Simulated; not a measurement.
**Alloy of GaN and ZnO (12 of 48 Ga sites, 12 of 48 N sites exchanged), 96 atoms**

Wanted: the relaxed alloy cell and its gap (PBEsol, HSE06 and r²SCAN).

All numbers are computed with an electronic-structure code (PAW, plane waves).

## 1. The starting cell

96 atoms (36 Ga, 12 Zn, 12 O, 36 N); a = 9.584 Å, b = 11.066 Å, c = 10.386 Å, α = 90.00°, β = 90.00°, γ = 90.00°. All atoms were shaken off their sites by about 0.02 Å along each axis.

Plan of the steps: (2) PBEsol cell relaxation at the single k point (½, ½, ½), on 1 × data-centre GPU with 8 threads; (3) HSE06 single point at the Γ point alone, on 1 × data-centre GPU with 8 threads; (4) r²SCAN single point at the Γ point alone, on 1 × data-centre GPU with 8 threads.

## 2. PBEsol relaxation of the cell and the positions

in.yaml

```yaml
crystal:
  lattice:
    - [9.583621, 0.000000, 0.000000]
    - [0.000000, 11.066213, 0.000000]
    - [0.000000, 0.000000, 10.385687]
  atoms:
    - { symbol: Ga, position: [0.165492, 0.082443, 0.252420] }
    - { symbol: Ga, position: [0.165135, 0.086542, 0.752137] }
    - { symbol: Ga, position: [0.999279, 0.331842, 0.252663] }
    - { symbol: Ga, position: [0.997665, 0.334726, 0.746393] }
    - { symbol: Ga, position: [0.496102, 0.083022, 0.251058] }
    - { symbol: Ga, position: [0.503953, 0.084314, 0.749865] }
    - { symbol: Ga, position: [0.339760, 0.331388, 0.749662] }
    - { symbol: Ga, position: [0.166540, 0.583158, 0.246704] }
    - { symbol: Ga, position: [0.165733, 0.582899, 0.746999] }
    - { symbol: Ga, position: [0.999999, 0.833051, 0.251306] }
    - { symbol: Ga, position: [0.995822, 0.834985, 0.748603] }
    - { symbol: Ga, position: [0.835110, 0.084703, 0.248651] }
    - { symbol: Ga, position: [0.829980, 0.084584, 0.749823] }
    - { symbol: Ga, position: [0.667274, 0.335178, 0.250760] }
    - { symbol: Ga, position: [0.665506, 0.332763, 0.750791] }
    - { symbol: Ga, position: [0.504675, 0.584319, 0.752074] }
    - { symbol: Ga, position: [0.335983, 0.833805, 0.747252] }
    - { symbol: Ga, position: [0.832454, 0.583689, 0.248690] }
    - { symbol: Ga, position: [0.663417, 0.831455, 0.247072] }
    - { symbol: Ga, position: [0.998142, 0.164738, 0.498668] }
    - { symbol: Ga, position: [0.002107, 0.168845, 0.999724] }
    - { symbol: Ga, position: [0.333187, 0.165442, 0.497442] }
    - { symbol: Ga, position: [0.002507, 0.665351, 0.501047] }
    - { symbol: Ga, position: [0.002676, 0.665881, 0.999859] }
    - { symbol: Ga, position: [0.664089, 0.164111, 0.499421] }
    - { symbol: Ga, position: [0.664792, 0.166647, 0.998612] }
    - { symbol: Ga, position: [0.501270, 0.417067, 0.001645] }
    - { symbol: Ga, position: [0.334260, 0.664469, 0.996271] }
    - { symbol: Ga, position: [0.164226, 0.919040, 0.998289] }
    - { symbol: Ga, position: [0.834713, 0.414248, 0.500133] }
    - { symbol: Ga, position: [0.669172, 0.664876, 0.497027] }
    - { symbol: Ga, position: [0.669285, 0.666087, 0.997973] }
    - { symbol: Ga, position: [0.498825, 0.917367, 0.499891] }
    - { symbol: Ga, position: [0.499816, 0.916931, 0.999994] }
    - { symbol: Ga, position: [0.831854, 0.918321, 0.501156] }
    - { symbol: Ga, position: [0.832774, 0.915987, 0.995984] }
    - { symbol: Zn, position: [0.337724, 0.332150, 0.251205] }
    - { symbol: Zn, position: [0.499729, 0.586046, 0.250529] }
    - { symbol: Zn, position: [0.333708, 0.830817, 0.249782] }
    - { symbol: Zn, position: [0.835190, 0.583688, 0.748076] }
    - { symbol: Zn, position: [0.669357, 0.836861, 0.750016] }
    - { symbol: Zn, position: [0.336005, 0.166233, 0.998512] }
    - { symbol: Zn, position: [0.166797, 0.414666, 0.501362] }
    - { symbol: Zn, position: [0.167766, 0.415551, 0.998074] }
    - { symbol: Zn, position: [0.501614, 0.413940, 0.500412] }
    - { symbol: Zn, position: [0.332379, 0.667268, 0.503581] }
    - { symbol: Zn, position: [0.168231, 0.915846, 0.497333] }
    - { symbol: Zn, position: [0.833116, 0.416338, 0.997097] }
    - { symbol: O, position: [0.998835, 0.165561, 0.188904] }
    - { symbol: O, position: [0.334625, 0.163594, 0.189202] }
    - { symbol: O, position: [0.334197, 0.663122, 0.688313] }
    - { symbol: O, position: [0.834864, 0.416392, 0.193183] }
    - { symbol: O, position: [0.669434, 0.664500, 0.189967] }
    - { symbol: O, position: [0.500612, 0.917268, 0.188064] }
    - { symbol: O, position: [0.499967, 0.917935, 0.686545] }
    - { symbol: O, position: [0.000300, 0.334490, 0.940452] }
    - { symbol: O, position: [0.499734, 0.080728, 0.938221] }
    - { symbol: O, position: [0.998992, 0.835411, 0.439682] }
    - { symbol: O, position: [0.667910, 0.335111, 0.940633] }
    - { symbol: O, position: [0.332523, 0.835309, 0.438134] }
    - { symbol: N, position: [0.001633, 0.166493, 0.687047] }
    - { symbol: N, position: [0.334685, 0.167024, 0.690863] }
    - { symbol: N, position: [0.166908, 0.414362, 0.188600] }
    - { symbol: N, position: [0.165849, 0.417272, 0.686512] }
    - { symbol: N, position: [0.997369, 0.666087, 0.187775] }
    - { symbol: N, position: [0.999540, 0.667546, 0.687135] }
    - { symbol: N, position: [0.665811, 0.165852, 0.185033] }
    - { symbol: N, position: [0.665352, 0.165365, 0.691368] }
    - { symbol: N, position: [0.499437, 0.416547, 0.191967] }
    - { symbol: N, position: [0.503914, 0.414321, 0.689684] }
    - { symbol: N, position: [0.336601, 0.664870, 0.188468] }
    - { symbol: N, position: [0.167775, 0.917835, 0.191000] }
    - { symbol: N, position: [0.168419, 0.918311, 0.688290] }
    - { symbol: N, position: [0.831818, 0.417139, 0.688783] }
    - { symbol: N, position: [0.665660, 0.664951, 0.690387] }
    - { symbol: N, position: [0.825269, 0.914055, 0.187280] }
    - { symbol: N, position: [0.832460, 0.913672, 0.689239] }
    - { symbol: N, position: [0.162724, 0.082354, 0.436995] }
    - { symbol: N, position: [0.169431, 0.082963, 0.938016] }
    - { symbol: N, position: [0.999462, 0.334252, 0.434453] }
    - { symbol: N, position: [0.501105, 0.082053, 0.440516] }
    - { symbol: N, position: [0.328474, 0.332766, 0.437145] }
    - { symbol: N, position: [0.332746, 0.333273, 0.936825] }
    - { symbol: N, position: [0.167244, 0.583157, 0.439153] }
    - { symbol: N, position: [0.168336, 0.584163, 0.936647] }
    - { symbol: N, position: [0.000935, 0.835363, 0.937260] }
    - { symbol: N, position: [0.832194, 0.083757, 0.437749] }
    - { symbol: N, position: [0.832944, 0.078998, 0.941705] }
    - { symbol: N, position: [0.666417, 0.329745, 0.438423] }
    - { symbol: N, position: [0.500091, 0.582822, 0.435785] }
    - { symbol: N, position: [0.499816, 0.583879, 0.940375] }
    - { symbol: N, position: [0.330252, 0.831296, 0.939293] }
    - { symbol: N, position: [0.831687, 0.581824, 0.438322] }
    - { symbol: N, position: [0.836191, 0.584448, 0.936219] }
    - { symbol: N, position: [0.664614, 0.833965, 0.435848] }
    - { symbol: N, position: [0.667138, 0.832206, 0.937397] }
kpoints:
  mp_grid: { grid: [1, 1, 1], shift: [0.5, 0.5, 0.5] }
hamiltonian:
  xc: pbesol
scf:
  occupations: { method: fermi_dirac, width: 0.01 }
relax:
  f_tol: 0.03
  max_steps: 80
  escape_saddle: false
  adjacent_minimum: "off"
  cell: { fix: [alpha, beta, gamma] }
output:
  forces: true
  eigenvalues: true
  populations: true
```

The log of this run was not kept. Its report gave:

| item | value |
| --- | --- |
| plane waves | 21725 |
| k points | 1 |
| bands | 528 |
| electrons | 864 |
| SCF iterations of the last step | 9 |
| free energy (eV) | -194523.4161 |
| E at zero smearing (eV) | -194523.4161 |
| Fermi energy (eV) | 10.713 |
| largest force (eV/Å) | 0.003 on atom 8 |
| pressure (GPa) | 0.01 |

It took 14 s on 1 × data-centre GPU with 8 threads, shared host; peak host memory 2.2 GiB.

The walk (solves on a freshly chosen basis count as rows, and their energies jump a little):

| accepted step | energy change (eV) | largest force component (eV/Å) | SCF cycles | pressure (GPa) |
| --- | --- | --- | --- | --- |
| 1 | 0.000 | 2.581 | 10 | 1.00 |
| 2 | -4.686 | 1.355 | 8 | 0.19 |
| 3 | -6.371 | 0.868 | 8 | -0.82 |
| 4 | -6.711 | 0.167 | 7 | 0.03 |
| 5 | -6.727 | 0.032 | 7 | 0.03 |
| 6 | -6.727 | 0.005 | 7 | 0.00 |
| 7 | -6.768 | 0.005 | 6 | 0.03 |
| 8 | -6.767 | 0.003 | 6 | 0.01 |
| 9 | -6.768 | 0.003 | 9 | 0.01 |

Largest shifts, less the median shift:

| atom | shift (Å) | dx | dy | dz |
| --- | --- | --- | --- | --- |
| Zn37 | 0.202 | -0.027 | 0.192 | 0.056 |
| Zn46 | 0.197 | 0.024 | -0.146 | -0.129 |
| N69 | 0.179 | 0.107 | -0.032 | -0.139 |
| O50 | 0.178 | 0.007 | -0.178 | -0.002 |
| Zn38 | 0.174 | -0.118 | -0.117 | 0.054 |
| O56 | 0.170 | -0.058 | -0.144 | -0.068 |
| Zn41 | 0.170 | 0.109 | -0.118 | 0.055 |
| Zn42 | 0.168 | -0.139 | 0.094 | -0.005 |

|  | before | after | change |
| --- | --- | --- | --- |
| a (Å) | 9.584 | 9.563 | -0.22 % |
| b (Å) | 11.066 | 11.135 | +0.63 % |
| c (Å) | 10.386 | 10.431 | +0.43 % |
| volume (Å³/atom) | 11.473 | 11.570 | +0.84 % |

Bond lengths by pair after relaxation (within a distance cut, which drops stretched bonds):

| pair | count | mean (Å) | spread (Å) | least | most |
| --- | --- | --- | --- | --- | --- |
| Ga–N | 111 | 1.929 | 0.040 | 1.841 | 2.028 |
| Ga–O | 33 | 1.978 | 0.056 | 1.857 | 2.086 |
| N–Zn | 33 | 1.978 | 0.050 | 1.891 | 2.073 |
| O–Zn | 14 | 2.117 | 0.089 | 1.983 | 2.243 |

At the single k point (½, ½, ½) the filled levels end at 9.590 eV and the empty ones begin at 11.835 eV, a spacing of 2.24 eV.

## 3. HSE06 on the final geometry

in.yaml

```yaml
crystal:
  lattice:
    - [9.562553, 0.000000, 0.000000]
    - [0.000000, 11.135470, 0.000000]
    - [0.000000, 0.000000, 10.430834]
  atoms:
    - { symbol: Ga, position: [0.169854, 0.076383, 0.256260] }
    - { symbol: Ga, position: [0.166678, 0.081151, 0.750930] }
    - { symbol: Ga, position: [0.009766, 0.341472, 0.260539] }
    - { symbol: Ga, position: [0.001656, 0.334349, 0.741366] }
    - { symbol: Ga, position: [0.503193, 0.087159, 0.256187] }
    - { symbol: Ga, position: [0.497221, 0.088503, 0.743506] }
    - { symbol: Ga, position: [0.332861, 0.335938, 0.750598] }
    - { symbol: Ga, position: [0.167771, 0.582386, 0.249134] }
    - { symbol: Ga, position: [0.157850, 0.581578, 0.751093] }
    - { symbol: Ga, position: [0.000398, 0.831529, 0.245181] }
    - { symbol: Ga, position: [0.000385, 0.831946, 0.749632] }
    - { symbol: Ga, position: [0.829494, 0.081973, 0.253783] }
    - { symbol: Ga, position: [0.836126, 0.082510, 0.747588] }
    - { symbol: Ga, position: [0.658159, 0.334073, 0.256494] }
    - { symbol: Ga, position: [0.665378, 0.334809, 0.739881] }
    - { symbol: Ga, position: [0.508252, 0.580516, 0.749540] }
    - { symbol: Ga, position: [0.326947, 0.832796, 0.753523] }
    - { symbol: Ga, position: [0.837608, 0.585494, 0.253117] }
    - { symbol: Ga, position: [0.673046, 0.834290, 0.253024] }
    - { symbol: Ga, position: [0.001398, 0.168832, 0.500064] }
    - { symbol: Ga, position: [0.001118, 0.161793, 0.991821] }
    - { symbol: Ga, position: [0.330058, 0.171578, 0.498455] }
    - { symbol: Ga, position: [0.001045, 0.657802, 0.501354] }
    - { symbol: Ga, position: [0.999304, 0.666002, 0.998554] }
    - { symbol: Ga, position: [0.668078, 0.168000, 0.499229] }
    - { symbol: Ga, position: [0.670253, 0.164742, 0.000501] }
    - { symbol: Ga, position: [0.493683, 0.419389, 0.999307] }
    - { symbol: Ga, position: [0.331304, 0.664470, 0.000417] }
    - { symbol: Ga, position: [0.164348, 0.915896, 0.000566] }
    - { symbol: Ga, position: [0.831134, 0.414751, 0.500555] }
    - { symbol: Ga, position: [0.662532, 0.661765, 0.502843] }
    - { symbol: Ga, position: [0.668537, 0.665806, 0.992970] }
    - { symbol: Ga, position: [0.502813, 0.915126, 0.496160] }
    - { symbol: Ga, position: [0.501659, 0.910006, 0.997439] }
    - { symbol: Ga, position: [0.830529, 0.917869, 0.502938] }
    - { symbol: Ga, position: [0.834831, 0.915421, 0.000004] }
    - { symbol: Zn, position: [0.335160, 0.349485, 0.256352] }
    - { symbol: Zn, position: [0.487646, 0.575599, 0.255506] }
    - { symbol: Zn, position: [0.320800, 0.823315, 0.252187] }
    - { symbol: Zn, position: [0.831938, 0.584564, 0.750042] }
    - { symbol: Zn, position: [0.680976, 0.826292, 0.755069] }
    - { symbol: Zn, position: [0.321689, 0.174720, 0.997851] }
    - { symbol: Zn, position: [0.171774, 0.417934, 0.499102] }
    - { symbol: Zn, position: [0.176172, 0.422358, 0.998508] }
    - { symbol: Zn, position: [0.496561, 0.417807, 0.500093] }
    - { symbol: Zn, position: [0.335103, 0.654193, 0.490988] }
    - { symbol: Zn, position: [0.166981, 0.921624, 0.505999] }
    - { symbol: Zn, position: [0.836438, 0.422022, 0.994367] }
    - { symbol: O, position: [0.998535, 0.168245, 0.185003] }
    - { symbol: O, position: [0.335573, 0.147652, 0.188763] }
    - { symbol: O, position: [0.334523, 0.669361, 0.698550] }
    - { symbol: O, position: [0.833280, 0.416117, 0.194271] }
    - { symbol: O, position: [0.677209, 0.674774, 0.185901] }
    - { symbol: O, position: [0.509651, 0.921901, 0.186527] }
    - { symbol: O, position: [0.490433, 0.920978, 0.685695] }
    - { symbol: O, position: [0.994415, 0.321573, 0.933736] }
    - { symbol: O, position: [0.509587, 0.076157, 0.934375] }
    - { symbol: O, position: [0.990851, 0.830535, 0.433263] }
    - { symbol: O, position: [0.664650, 0.323754, 0.934327] }
    - { symbol: O, position: [0.339781, 0.839281, 0.443097] }
    - { symbol: N, position: [0.002141, 0.166135, 0.688832] }
    - { symbol: N, position: [0.331405, 0.165265, 0.689523] }
    - { symbol: N, position: [0.159154, 0.418029, 0.184899] }
    - { symbol: N, position: [0.166634, 0.418439, 0.695110] }
    - { symbol: N, position: [0.997127, 0.668323, 0.187516] }
    - { symbol: N, position: [0.004161, 0.671667, 0.683504] }
    - { symbol: N, position: [0.667083, 0.166194, 0.185316] }
    - { symbol: N, position: [0.666262, 0.163495, 0.689612] }
    - { symbol: N, position: [0.510849, 0.413715, 0.178391] }
    - { symbol: N, position: [0.499546, 0.416640, 0.696443] }
    - { symbol: N, position: [0.329340, 0.664977, 0.181856] }
    - { symbol: N, position: [0.160058, 0.919955, 0.187713] }
    - { symbol: N, position: [0.167953, 0.915739, 0.693783] }
    - { symbol: N, position: [0.833407, 0.411012, 0.688305] }
    - { symbol: N, position: [0.660466, 0.668241, 0.685323] }
    - { symbol: N, position: [0.834469, 0.919708, 0.189448] }
    - { symbol: N, position: [0.839343, 0.920479, 0.685703] }
    - { symbol: N, position: [0.164044, 0.085627, 0.435967] }
    - { symbol: N, position: [0.162783, 0.079100, 0.939132] }
    - { symbol: N, position: [0.992873, 0.329524, 0.438360] }
    - { symbol: N, position: [0.500883, 0.079789, 0.439808] }
    - { symbol: N, position: [0.334640, 0.327302, 0.439039] }
    - { symbol: N, position: [0.340917, 0.332856, 0.934158] }
    - { symbol: N, position: [0.160893, 0.588476, 0.432595] }
    - { symbol: N, position: [0.164910, 0.591241, 0.933640] }
    - { symbol: N, position: [0.998543, 0.833926, 0.938727] }
    - { symbol: N, position: [0.835215, 0.080711, 0.437527] }
    - { symbol: N, position: [0.831770, 0.082749, 0.938484] }
    - { symbol: N, position: [0.671643, 0.327565, 0.437006] }
    - { symbol: N, position: [0.506892, 0.584841, 0.438422] }
    - { symbol: N, position: [0.501542, 0.585215, 0.937877] }
    - { symbol: N, position: [0.335273, 0.836441, 0.939337] }
    - { symbol: N, position: [0.831649, 0.582325, 0.436187] }
    - { symbol: N, position: [0.833272, 0.586336, 0.944496] }
    - { symbol: N, position: [0.667758, 0.833028, 0.436960] }
    - { symbol: N, position: [0.667596, 0.834675, 0.947773] }
kpoints:
  mp_grid: { grid: [1, 1, 1] }
hamiltonian:
  xc: hse06
scf:
  occupations: { method: fermi_dirac, width: 0.01 }
output:
  forces: true
  eigenvalues: true
  populations: true
  eigenstates: { kpoints: [[0, 0, 0]], e_range: [-6.0, 6.0], localisation: true }
```

From the report of the run (the log itself wasn't saved):

| item | value |
| --- | --- |
| plane waves | 21725 |
| k points | 1 |
| bands | 528 |
| electrons | 864 |
| SCF iterations | 26 |
| outer exchange loops | 3 |
| free energy (eV) | -196693.4627 |
| E at zero smearing (eV) | -196693.4627 |
| Fermi energy (eV) | 10.030 |
| largest force (eV/Å) | 0.410 on atom 82 |

Wall time 49 s (1 × data-centre GPU with 8 threads, shared host); peak host memory 5.2 GiB.

The semilocal start had a very small gap; under exact exchange a lower state may exist.

Spacing of the frontier levels at the Γ point alone: 1.50 eV (9.278 to 10.782 eV).

Frontier states and how far they spread:

| level (eV) | spin | filling | atoms sharing it | main element | its share | largest atom |
| --- | --- | --- | --- | --- | --- | --- |
| -0.42 | both | 2.00 | 10.4 | N | 0.70 | N90 (0.26) |
| -0.33 | both | 2.00 | 16.0 | N | 0.72 | N90 (0.15) |
| 0.00 | both | 2.00 | 7.6 | N | 0.75 | N82 (0.30) |
| 1.50 | both | 0.00 | 82.1 | Ga | 0.39 | – |

On these atoms HSE06 leaves forces up to 0.41 eV/Å (on N82), as they were relaxed at another level of theory (and may have been on other k points).

## 4. r²SCAN on the same atoms

Changes to in.yaml since step 3:

```diff
@@ -105,3 +105,3 @@
 hamiltonian:
-  xc: hse06
+  xc: r2scan
 scf:
```

From the report of the run (the log itself wasn't saved):

| item | value |
| --- | --- |
| plane waves | 28185 |
| k points | 1 |
| bands | 528 |
| electrons | 864 |
| SCF iterations | 11 |
| free energy (eV) | -197079.5668 |
| E at zero smearing (eV) | -197079.5668 |
| Fermi energy (eV) | 10.213 |
| largest force (eV/Å) | 0.288 on atom 82 |

It took 5.8 s on 1 × data-centre GPU with 8 threads, shared host; peak host memory 3.6 GiB.

Top filled level 9.942 eV, lowest empty level 10.483 eV: 0.54 eV apart at the Γ point alone.

Frontier states and how far they spread:

| level (eV) | spin | filling | atoms sharing it | main element | its share | largest atom |
| --- | --- | --- | --- | --- | --- | --- |
| -0.43 | both | 2.00 | 11.8 | N | 0.66 | N90 (0.23) |
| -0.35 | both | 2.00 | 15.8 | N | 0.68 | N90 (0.16) |
| 0.00 | both | 2.00 | 8.0 | N | 0.71 | N82 (0.28) |
| 0.54 | both | 0.00 | 83.7 | Ga | 0.39 | – |

On these atoms r²SCAN leaves forces up to 0.29 eV/Å (on N82), as they were relaxed at another level of theory (and may have been on other k points).

## 5. Summary of results

| level | time | k points | top filled to lowest empty (eV) |
| --- | --- | --- | --- |
| PBEsol, relaxation | 14 s (GPU) | (½, ½, ½) | 2.24 |
| HSE06 | 49 s (GPU) | Γ | 1.50 |
| r²SCAN | 5.8 s (GPU) | Γ | 0.54 |

```
     quantity                                                                        value
   relaxation                                             9 recorded steps, 6.77 eV gained
largest shift                                                                0.20 Å (Zn37)
 relaxed cell  a = 9.563 Å, b = 11.135 Å, c = 10.431 Å, α = 90.00°, β = 90.00°, γ = 90.00°
   mean bonds                             Ga–N 1.929, Ga–O 1.978, N–Zn 1.978, O–Zn 2.117 Å
```

**What this shows.** Relaxation gains 6.77 eV, with shifts up to 0.20 Å (Zn37), while the volume changes by +0.8 %. The mean lengths of the listed bonds run from Ga–N 1.93 Å to O–Zn 2.12 Å. At the same k points, r²SCAN gives a spacing 0.96 eV smaller than the 1.50 eV of HSE06. Rows on different k points differ by sampling as well as by level. The HSE06 single point took about 8.4 times as long as the r²SCAN one on the same kind of device. With one k point the spacing samples only the states that fold onto it, so it can exceed the gap over the zone.
